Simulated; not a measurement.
Cu Kα1 powder pattern (kinematic, no thermal factors).
```tsv
2θ (°)	relative intensity
16.05	100
26.82	18
31.41	72
32.42	8
42.56	58
47.37	43
49.50	6
50.34	29
55.27	3
57.19	14
57.95	13
58.57	10
65.56	14
70.94	11
74.39	10
75.71	3
77.35	6
78.00	11
84.78	13
86.91	2
88.18	6
```

The pattern is computed from a structure relaxed with DFT PBE, scalar-relativistic, plane waves, PAW. Collinear spin, ending at 1.0 μB a primitive cell. Its elements are F, Y.

Q: Give the structure.

A: YF₄.
Space group P-3m1 (No. 164). a = 3.835 Å, b = 3.835 Å, c = 5.519 Å, α = 90.00°, β = 90.00°, γ = 120.00°
| atom | site | symmetry | x | y | z |
| --- | --- | --- | --- | --- | --- |
| Y | 1a | -3m. | 0.0000 | 0.0000 | 0.0000 |
| F | 2d | 3m. | 0.3333 | 0.6667 | 0.8926 |
| F | 2d | 3m. | 0.3333 | 0.6667 | 0.3189 |

A pattern alone doesn't exclude other cells with like lines; this is the one computed.

Another cell of YF4 relaxed alike, in Im-3m, lies 0.33 eV/atom lower, so this cell isn't the stable form at this level.

The cell was found from a structure generator's guess, not taken from experiment. No dispersion correction is applied, so the spacing between layers, chains or molecules is poorly fixed.

Run times: 3 of the runs behind this (inputs of 5 atoms) took 8.4 to 34 s of wall time each, on one thread of AMD EPYC 9R45 (Zen 5). Launch command: `dft run input.yaml --threads 1 --pin off --max-ram 2560MiB --backend cpu --events-out ev --progress --plain --runs-dir out`. The hosts were shared with other jobs. The program was a development build.
